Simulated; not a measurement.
Computed with DFT PBE, scalar-relativistic, plane waves, PAW. Cutoff 420 eV, Γ-centred meshes of about 0.25 Å⁻¹ or finer for metals and 0.3 Å⁻¹ for insulators (2π included), Gaussian smearing. No spin polarisation.

Temperature and zero-point effects are left out.

Two relaxed structures of La2O:

A. Space group P-6m2 (No. 187), hexagonal, a = 4.064 Å, c = 5.765 Å. La on its first site is surrounded by 2 O at 2.88 Å, 6 La at 3.72 Å and 6 La at 4.06 Å; around La on its second site lie 3 O at 2.35 Å, 6 La at 3.72 Å and 6 La at 4.06 Å; around O lie 3 La at 2.35 Å and 2 La at 2.88 Å.

B. Space group I4_1/amd (No. 141), tetragonal, a = 5.089 Å, c = 11.285 Å. La has 3 O at 2.55–2.66 Å, 10 La at 3.57–3.80 Å and 2 La at 4.04 Å; around O lie 6 La at 2.55–2.66 Å.

Question: Which form is favoured at zero pressure, and by what margin per atom?

Answer: B is lower, by 35 meV/atom. A has space group P-6m2 (No. 187), 27.5 Å³/atom and no gap on its mesh; B has the anti-anatase type, space group I4_1/amd (No. 141), 24.4 Å³/atom and no gap. Counting O atoms around La (those within 1.25 times the shortest such distance or 1.15 times the sum of covalent radii; a slash parts the counts of unlike sites), A has La 2/3 and B has La 3. The denser one is the lower, and pressure would at first widen the difference. Both come from trial cells of a structure search, whose lowest cell (P4/mmm, 23.2 Å³/atom) lies 14 meV/atom below the lower of the two.

Cells relaxed within their symmetry can be saddle points. Some candidate types were left out of the draw beforehand, so a known form may be missing.

Run times: 3 of the runs behind this (PBE cell relaxation; inputs of 3 to 6 atoms) took 31 to 90 s of wall time each, on one thread of Intel Xeon 6975P-C (Granite Rapids). Launch command: `dft run input.yaml --threads 1 --pin off --max-ram 2560MiB --backend cpu --events-out ev --progress --plain --runs-dir out`. The hosts were shared, and the program was a development build.
